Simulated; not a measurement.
**LaCo2B2 (ThCr2Si2 type): zero-pressure volume and bulk modulus with PBE + D4**

An exercise on one series of results from a longer session: the logs are not shown, and one member is left open.

Computed with an electronic-structure code (DFT PBE + D4, scalar-relativistic, plane waves, PAW, unless a step's input says otherwise).

1 further run of the same task is left out (set aside as unsound or not needed).

## Starting point

It takes space group I4/mmm (No. 139, tetragonal). Conventional cell: a = 3.601 Å, b = 3.601 Å, c = 10.325 Å, α = 90.00°, β = 90.00°, γ = 90.00°. La (site symmetry 4/mmm) is surrounded by 10 B at 3.08 to 3.43 Å and 8 Co at 3.15 Å. Around Co (site symmetry -4m2) lie 4 B at 1.99 Å. Around B (site symmetry 4mm) lie 4 Co at 1.99 Å.

Coordinates:

```xyz
5
Lattice="-1.8003 1.8003 5.1626 1.8003 -1.8003 5.1626 1.8003 1.8003 -5.1626" Properties=species:S:1:pos:R:3 pbc="T T T"
La    0.0000    0.0000    0.0000
Co    0.0000    1.8003    2.5813
Co    1.8003    0.0000    2.5813
B     0.0000    0.0000    3.4323
B     0.0000    0.0000    6.8930
```

An earlier run on this cell at PBE gave -0.99 GPa at 13.386 Å³/atom (8×8×8 mesh), no gap, no moment left.

The first run:

File input.yaml:

```yaml
crystal:
  lattice:
    - [-1.8003168707, 1.8003168707, 5.1626497742]
    - [1.8003168707, -1.8003168707, 5.1626497742]
    - [1.8003168707, 1.8003168707, -5.1626497742]
  atoms:
    - { symbol: La, position: [0.0, 0.0, 0.0] }
    - { symbol: Co, position: [0.75, 0.25, 0.5], spin: 0.05 }
    - { symbol: Co, position: [0.25, 0.75, 0.5], spin: -0.05 }
    - { symbol: B, position: [0.3324133283, 0.3324133283, 0.0] }
    - { symbol: B, position: [0.6675866717, 0.6675866717, 0.0] }
basis:
  ecutwfc: 420
  ecutrho_ratio: 4
kpoints:
  mp_grid: { grid: [8, 8, 8] }
hamiltonian:
  xc: pbe
  dispersion: d4
scf:
  occupations: { method: gaussian, width: 0.05 }
output:
  forces: true
  stress: true
  eigenvalues: true
  populations: true
magnetization:
  spin_polarized: true
relax:
  f_tol: 0.02
  max_steps: 40
  cell: { stress_tol: 0.2, fix: [volume] }
checkpoint:
  read: start.run
  write: ck
  compress: false
  write_wavefunctions: false
  write_every: 100000
```

start.run holds the state of a PBE run on this cell.

On the command line:

```bash
$ dft run input.yaml --threads 8 --pin off --max-ram 12288MiB --backend cpu --events-out ev --progress --plain --runs-dir out
```

Among the steps run: At the given cell; Stepping to 12.905 Å³/atom; Stepping to 12.848 Å³/atom; Volume × 0.98 of the new zero; Volume × 1.02 of the new zero; Volume × 0.96 of the new zero; Volume × 1.04 of the new zero.

One of the session's tables, all rows but one given; the rest of the session is left out.

It belongs to the step «Energy and pressure against volume». 

| volume (Å³/atom) | energy (meV/atom) | pressure (GPa) |
| --- | --- | --- |
| 12.334 | 9.72 | 6.30 |
| 12.591 | 2.33 | 2.99 |
| 12.848 | 0.00 | -0.03 |
| 13.105 | ? | ? |
| 13.362 | 8.67 | -5.19 |

**Question.** Estimate the row for volume (Å³/atom) = 13.105.

Worked estimate for «energy (meV/atom)». A straight line through the neighbours (12.848, 0.00) and (13.362, 8.67) gives 0.00 + (8.67 − 0.00) × (13.105 − 12.848) / (13.362 − 12.848) = 4.33; a parabola fitted to 3 rows on both sides gives 2.11.

The run gave: energy (meV/atom): 2.27; pressure (GPa): -2.74. In «energy (meV/atom)» the line misses by +2.06 and the parabola by -0.16.

To keep in mind: Warnings in the runs' records: seeded moment not kept.

Timing: 8 of the runs behind this (inputs of 5 atoms) needed 8.2 to 32 s of wall time each (median 16 s), on 8 threads of Arm Neoverse V2. Of these: PBE fixed-volume relaxation, 32 s. The hosts were shared, and the program was a development build.
